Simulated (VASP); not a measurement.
# BaZr2O3 (P-3m1) in VASP: notebook

Aim: see how the results for BaZr2O3 move with the level of theory and the settings. Levels: PBE, r2SCAN. Tasks: relaxation of cell and atoms, single point.

All numbers are computed with VASP 6.6.1; they aren't measurements. Logs are shortened: lines on timing, memory, paths and dates and some standing lists are left out, and cuts for length are marked.

**1. The structure**

It takes space group P-3m1 (No. 164, trigonal). Conventional cell: a = 3.395 Å, b = 3.395 Å, c = 8.774 Å, α = 90.00°, β = 90.00°, γ = 120.00°. Ba (site symmetry -3m) is surrounded by 6 O at 2.81 Å. Zr (site symmetry 3m) is surrounded by 6 O at 2.27 to 2.31 Å. Around O (site symmetry -3m) lie 6 Zr at 2.31 Å. O (site symmetry 3m) has 3 Zr at 2.27 Å as nearest neighbours.

The cell was built by a generator and needn't be a form met in nature.

**2. Relaxation of cell and atoms, PBE**

Contents of INCAR:

```
SYSTEM = BaZr2O3
PREC = Accurate
ENCUT = 520
EDIFF = 1E-6
ISMEAR = 0
SIGMA = 0.1
LREAL = .FALSE.
LASPH = .TRUE.
NELM = 120
ALGO = Normal
ISIF = 3
LWAVE = .FALSE.
LCHARG = .FALSE.
GGA = PE
IBRION = 2
NSW = 90
EDIFFG = -0.01
KPAR = 4
```

Contents of KPOINTS:

```
Automatic mesh
0
G
  10 10 4
  0 0 0
```

Contents of POSCAR:

```
BaZr2O3
1.0
    3.3950573600      0.0000000000      0.0000000000
   -1.6975286800      2.9402059200      0.0000000000
    0.0000000000      0.0000000000      8.7740000000
Ba Zr O
1 2 3
Direct
    0.0000000000      0.0000000000      0.0000000000
    0.3333333300      0.6666666700      0.3598130800
    0.6666666700      0.3333333300      0.6401869200
    0.0000000000      0.0000000000      0.5000000000
    0.6666666700      0.3333333300      0.2296558000
    0.3333333300      0.6666666700      0.7703442000
```

Potentials or basis: VASP PAW PBE potentials, release 64 (Ba_sv, Zr_sv, O).

Run with:

```sh
cat potpaw_PBE.64/Ba_sv/POTCAR potpaw_PBE.64/Zr_sv/POTCAR potpaw_PBE.64/O/POTCAR > POTCAR
mpirun -np 4 vasp_std > vasp.out
```

OUTCAR:

```text
SYSTEM = BaZr2O3
   PREC = Accurate
   ENCUT = 520
   EDIFF = 1E-6
   ISMEAR = 0
   LREAL = .FALSE.
   LASPH = .TRUE.
   NELM = 120
   ISIF = 3
   GGA = PE
   IBRION = 2
   NSW = 90
   EDIFFG = -0.01

 ion  position               nearest neighbor table
   1  0.000  0.000  0.000-   5 2.81   6 2.81   6 2.81   5 2.81   5 2.81   6 2.81   2 3.72   3 3.72
                             2 3.72   3 3.72   2 3.72   3 3.72
   2  0.333  0.667  0.360-   5 2.27   5 2.27   5 2.27   4 2.31   4 2.31   4 2.31   3 3.15   3 3.15
                             3 3.15   1 3.72   1 3.72   1 3.72
   3  0.667  0.333  0.640-   6 2.27   6 2.27   6 2.27   4 2.31   4 2.31   4 2.31   2 3.15   2 3.15
                             2 3.15   1 3.72   1 3.72   1 3.72
   4  0.000  0.000  0.500-   2 2.31   3 2.31   2 2.31   3 2.31   3 2.31   2 2.31
   5  0.667  0.333  0.230-   2 2.27   2 2.27   2 2.27   1 2.81   1 2.81   1 2.81
   6  0.333  0.667  0.770-   3 2.27   3 2.27   3 2.27   1 2.81   1 2.81   1 2.81

  LATTYP: Found a hexagonal cell.
 ALAT       =     3.3950573600
 C/A-ratio  =     2.5843451434

  Lattice vectors:

 A1 = (   3.3950573600,   0.0000000000,   0.0000000000)
 A2 = (  -1.6975286800,   2.9402059200,   0.0000000000)
 A3 = (   0.0000000000,   0.0000000000,   8.7740000000)

Analysis of symmetry for initial positions (statically):
=====================================================================
 Subroutine PRICEL returns:
 Original cell was already a primitive cell.

 Routine SETGRP: Setting up the symmetry group for a
 hexagonal supercell.

 Subroutine GETGRP returns: Found 12 space group operations
 (whereof 12 operations were pure point group operations)
 out of a pool of 24 trial point group operations.

The static configuration has the point symmetry D_3d.

Analysis of symmetry for dynamics (positions and initial velocities):
=====================================================================
 Subroutine PRICEL returns:
 Original cell was already a primitive cell.

 Routine SETGRP: Setting up the symmetry group for a
 hexagonal supercell.

 Subroutine GETGRP returns: Found 12 space group operations
 (whereof 12 operations were pure point group operations)
 out of a pool of 24 trial point group operations.

The dynamic configuration has the point symmetry D_3d.

 Subroutine INISYM returns: Found 12 space group operations
 (whereof 12 operations are pure point group operations),
 and found     1 'primitive' translations

----------------------------------------------------------------------------------------

                                     Primitive cell

  volume of cell :      87.5835

  direct lattice vectors                    reciprocal lattice vectors
     3.395057360  0.000000000  0.000000000     0.294545834  0.170056116  0.000000000
    -1.697528680  2.940205920  0.000000000     0.000000000  0.340112233  0.000000000
     0.000000000  0.000000000  8.774000000     0.000000000  0.000000000  0.113973102

  length of vectors
     3.395057360  3.395057359  8.774000000     0.340112233  0.340112233  0.113973102

  position of ions in fractional coordinates (direct lattice)
     0.000000000  0.000000000  0.000000000
     0.333333330  0.666666670  0.359813080
     0.666666670  0.333333330  0.640186920
     0.000000000  0.000000000  0.500000000
     0.666666670  0.333333330  0.229655800
     0.333333330  0.666666670  0.770344200

  ion indices of the primitive-cell ions
   primitive index   ion index
                 1           1
                 2           2
                 3           3
                 4           4
                 5           5
                 6           6

----------------------------------------------------------------------------------------

 KPOINTS: Automatic mesh

Automatic generation of k-mesh.
 Grid dimensions read from file:
 generate k-points for:   10   10    4

 Generating k-lattice:

  Cartesian coordinates                     Fractional coordinates (reciprocal lattice)
     0.029454583  0.017005612  0.000000000     0.100000000 -0.000000000  0.000000000
     0.000000000  0.034011223  0.000000000     0.000000000  0.100000000  0.000000000
     0.000000000  0.000000000  0.028493276     0.000000000  0.000000000  0.250000000

  Length of vectors
     0.034011223  0.034011223  0.028493276

  Shift w.r.t. Gamma in fractional coordinates (k-lattice)
     0.000000000  0.000000000  0.000000000

 Subroutine IBZKPT returns following result:
 ===========================================

 Found     50 irreducible k-points:

 Following reciprocal coordinates:
            Coordinates               Weight
  0.000000  0.000000  0.000000      1.000000
  0.100000  0.000000  0.000000      6.000000
  0.200000  0.000000  0.000000      6.000000
  0.300000 -0.000000  0.000000      6.000000
  0.400000 -0.000000  0.000000      6.000000
  0.500000 -0.000000  0.000000      3.000000
[... 16 lines left out ...]
  0.000000  0.400000  0.250000      6.000000
  0.500000 -0.000000  0.250000      6.000000
 [... further k-points ...]
   k-points           NKPTS =     50   k-points in BZ     NKDIM =     50   number of bands    NBANDS=     31
   number of dos      NEDOS =    301   number of ions     NIONS =      6
   total plane-waves  NPLWV =  54880
   dimension x,y,z NGX =    28 NGY =   28 NGZ =   70
   dimension x,y,z NGXF=    56 NGYF=   56 NGZF=  140
   ions per type =               1   2   3
   NGX,Y,Z   is equivalent  to a cutoff of  13.71, 13.71, 13.26 a.u.
   NGXF,Y,Z  is equivalent  to a cutoff of  27.42, 27.42, 26.53 a.u.
 SYSTEM =  BaZr2O3
   PREC   = accura    normal or accurate (medium, high low for compatibility)
   ISTART =      0    job   : 0-new  1-cont  2-samecut
   ICHARG =      2    charge: 1-file 2-atom 10-const
   ISPIN  =      1    spin polarized calculation?
   LNONCOLLINEAR =      F non collinear calculations
   LSORBIT =      F    spin-orbit coupling
   LASPH  =      T    aspherical Exc in radial PAW
   ENCUT  =  520.0 eV  38.22 Ry    6.18 a.u.   6.31  6.31 16.31*2*pi/ulx,y,z
   NELM   =    120;   NELMIN=  2; NELMDL= -5     # of ELM steps
   EDIFF  = 0.1E-05   stopping-criterion for ELM
   LREAL  =      F    real-space projection
   EDIFFG = -.1E-01   stopping-criterion for IOM
   NSW    =     90    number of steps for IOM
   IBRION =      2    ionic relax: 0-MD 1-quasi-New 2-CG
   NFREE  =      1    steps in history (QN), initial steepest desc. (CG)
   ISIF   =      3    stress and relaxation
   ISYM   =      2    0-nonsym 1-usesym 2-fastsym
   POTIM  = 0.5000    time-step for ionic-motion
   TEBEG  =    0.0;   TEEND  =   0.0 temperature during run
   PSTRESS=    0.0 pullay stress
   NELECT =      52.0000    total number of electrons
   NUPDOWN=      -1.0000    fix difference up-down
   EMIN   =  10.00;   EMAX   =-10.00  energy-range for DOS
   EFERMI =   0.00;   METHOD = LEGACY
   ISMEAR =     0;   SIGMA  =   0.10  broadening in eV -4-tet -1-fermi 0-gaus
   EFERMI_NEDOS =   21; number of points for ismear=-14 and -15
   IALGO  =     38    algorithm
   IMIX   =      4    mixing-type and parameters
     AMIX     =   0.40;   BMIX     =  1.00
     AMIX_MAG =   1.60;   BMIX_MAG =  1.00
  volume/ion in A,a.u.               =      14.60        98.51
  Fermi-wavevector in a.u.,A,eV,Ry     =   1.375947  2.600163 25.758969  1.893231
  Thomas-Fermi vector in A             =   2.501237
   LORBIT       =      0    0 simple, 1 ext, 2 COOP (PROOUT), +10 PAW based schemes
   GGA     = PE    functional components
   LHFCALC =     F    Hartree Fock is set to
   AEXX    =    0.0000 exact exchange contribution
   IVDW    =     0    specifies the selected vdW correction
   LEPSILON=     F    determine dielectric tensor
   LRPA    =     F    only Hartree local field effects (RPA)
 conjugate gradient relaxation of ions
 non-spin polarized calculation
 Gauss-broadening in eV      SIGMA  =   0.10
  energy-cutoff  :      520.00
  volume of cell :       87.58
 maximum number of plane-waves:      2385
 NGX is ok and might be reduce to    28
   NGX = 13   NGY = 13   NGZ = 33

--------------------------------------- Ionic step        1  -------------------------------------------

 number of electron      51.9999997 magnetization

 Free energy of the ion-electron system (eV)
  ---------------------------------------------------
  ext. energy  EPLUGINS =         0.00000000
  ---------------------------------------------------
  free energy    TOTEN  =       -47.95107327 eV

  energy without entropy =      -47.94082170  energy(sigma->0) =      -47.94594748

------------------------ aborting loop because EDIFF is reached ----------------------------------------

  FORCE on cell =-STRESS in cart. coord.  units (eV):
  Direction    XX          YY          ZZ          XY          YZ          ZX
  --------------------------------------------------------------------------------------
  -------------------------------------------------------------------------------------
  Total       -0.0830606     -0.0830606     -0.1502025      0.0000000     -0.0000000     -0.0000000
  in kB       -1.5194377     -1.5194377     -2.7476746      0.0000000     -0.0000000     -0.0000000
  external PRESSURE =      -1.9288500 kB  Pullay stress =       0.0000000 kB
[... 185 lines left out ...]
  energy  without entropy=      -47.9421756333  energy(sigma->0) =      -47.94752554

--------------------------------------- Ionic step        6  -------------------------------------------

 number of electron      51.9999998 magnetization

 Free energy of the ion-electron system (eV)
  ---------------------------------------------------
  ext. energy  EPLUGINS =         0.00000000
  ---------------------------------------------------
  free energy    TOTEN  =       -47.95295950 eV

  energy without entropy =      -47.94237203  energy(sigma->0) =      -47.94766577

 E-fermi :   9.1802     XC(G=0): -11.4580

 val. band max:        9.1798925321   @ k =  -0.1000   0.4000   0.2500
 cond. band min:       9.2042609721   @ k =   0.2000   0.0000   0.5000
 fundamental gap:      0.0243684400
 Fermi energy:         9.1802072435

 k-point     1 :       0.0000    0.0000    0.0000
  band No.  band energies     occupation
      1     -40.9293      2.00000
      2     -40.8256      2.00000
      3     -19.8591      2.00000
      4     -19.4235      2.00000
      5     -18.8045      2.00000
      6     -18.8045      2.00000
[... 805 lines left out ...]
     30      11.5224      0.00000
     31      11.7940      0.00000

 [... further k-points ...]

------------------------ aborting loop because EDIFF is reached ----------------------------------------

  FORCE on cell =-STRESS in cart. coord.  units (eV):
  Direction    XX          YY          ZZ          XY          YZ          ZX
  --------------------------------------------------------------------------------------
  -------------------------------------------------------------------------------------
  Total       -0.0237470     -0.0237470      0.0190118     -0.0000000      0.0000000     -0.0000000
  in kB       -0.4349290     -0.4349290      0.3482038     -0.0000000      0.0000000     -0.0000000
  external PRESSURE =      -0.1738847 kB  Pullay stress =       0.0000000 kB
[... 21 lines left out ...]
  FREE ENERGIE OF THE ION-ELECTRON SYSTEM (eV)
  ---------------------------------------------------
  free  energy   TOTEN  =       -47.9529595050 eV

  energy  without entropy=      -47.9423720297  energy(sigma->0) =      -47.94766577

 reached required accuracy - stopping structural energy minimisation
```

It took 3.3 min on 4 MPI ranks of Intel Xeon Platinum 8488C (Sapphire Rapids), shared host; peak memory 0.32 GiB.

What came out:

```
Free energy                            : -47.9530 eV
Relaxed volume                         : 14.58 Å³/atom
Relaxed cell                           : a = 3.392 Å, b = 3.392 Å, c = 8.781 Å, α = 90.00°, β = 90.00°, γ = 120.00°
Space group after relaxing (to 0.05 Å) : P-3m1 (No. 164)
Energy gained by relaxing              : 0.3 meV/atom
Ionic steps                            : 6
Pressure after relaxing                : 0.0 GPa
Largest force after relaxing           : 0.007 eV/Å
Band gap on the k mesh                 : none (metal or under the smearing width)
```

Forces on the atoms (eV/Å):
```
Ba   0.000  0.000  0.000
Zr   0.000  0.000  0.002
Zr   0.000  0.000 -0.002
O    0.000  0.000  0.000
O    0.000  0.000  0.007
O    0.000  0.000 -0.007
```

Stress tensor (GPa, compression positive):
```
-0.04  0.00  0.00
 0.00 -0.04  0.00
 0.00  0.00  0.03
```

The path:
```csv
step,energy change (eV),largest force (eV/Å),pressure (GPa),volume (Å³)
1,0.0000,0.1721,-0.19,87.58
2,-0.0016,0.0092,0.18,87.36
3,-0.0016,0.0137,0.19,87.37
4,-0.0018,0.0151,-0.15,87.56
5,-0.0018,0.0080,-0.07,87.51
6,-0.0019,0.0067,-0.02,87.48
```

Final structure:
```
CELL_PARAMETERS angstrom
3.39172 0.00000 0.00000
-1.69586 2.93731 0.00000
0.00000 0.00000 8.78073
ATOMIC_POSITIONS crystal
Ba 0.00000 0.00000 0.00000
Zr 0.33333 0.66667 0.36092
Zr 0.66667 0.33333 0.63908
O 0.00000 0.00000 0.50000
O 0.66667 0.33333 0.22931
O 0.33333 0.66667 0.77069
```

Levels at points of the mesh, in eV from the Fermi level:
```
           k point  band 24  band 25  band 26  band 27  band 28  band 29
(0.00, 0.00, 0.00)    -4.67    -0.54    -0.54    -0.29    -0.20     1.03
(0.50, 0.00, 0.00)    -4.84    -2.56    -0.40     0.87     1.10     1.77
(0.00, 0.00, 0.50)    -4.98    -0.49    -0.49    -0.33    -0.03     1.12
(0.50, 0.00, 0.50)    -5.33    -1.96    -1.50     0.87     1.70     1.76
```

Spin-orbit coupling is left out, which matters for the levels of Ba.

(Continued in part 2 of 2.)
